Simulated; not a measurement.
Computed with an electronic-structure code, DFT PBE, scalar-relativistic, plane waves, PAW, and for the lanthanide a 4f-in-core norm-conserving potential. Settings: cutoff 630 eV, Γ-centred meshes spaced at most about 0.3 Å⁻¹, and about 0.25 Å⁻¹ or finer for metals (2π included), Gaussian smearing. No spin polarisation.

Temperature and zero-point effects are left out.

**Question.** Which of these relaxed structures of Dy5C is the lowest in energy?
1.

```
Dy C
1.0
    -2.51631    4.11378    4.13703
     2.51631   -4.11378    4.13703
     2.51631    4.11378   -4.13703
Dy C
5 1
Direct
  0.71092 0.00000 0.71092
  0.28908 0.00000 0.28908
  0.71180 0.71180 0.00000
  0.28820 0.28820 0.00000
  0.00000 0.50000 0.50000
  0.00000 0.00000 0.00000
```

2.

```
Dy C
1.0
     2.80296   -8.39699    0.00000
     2.80296    8.39699    0.00000
     0.00000    0.00000    3.37970
Dy C
5 1
Direct
  0.10384 0.89616 0.50000
  0.69453 0.30547 0.00000
  0.89616 0.10384 0.50000
  0.30547 0.69453 0.00000
  0.50000 0.50000 0.50000
  0.00000 0.00000 0.00000
```

**Answer.** 1. The other, cell 2, lies 152 meV/atom higher. Forms: cell 1 Immm; cell 2 Cmmm. Counting Dy atoms around C (those within 1.25 times the shortest such distance or 1.15 times the sum of covalent radii, 1.27 where that leaves under three): cell 1 has C 6; cell 2 has C 4. Both come from invented guesses. The lowest form computed isn't among them: it has space group I4/m (No. 87), 27.5 Å³/atom and lies 107 meV/atom below the best shown.

Cells relaxed within their symmetry can be saddle points. Some candidate types were left out of the draw beforehand, so a known form may be missing.

The lanthanide is trivalent by construction, without f bands, f moments or other valences.
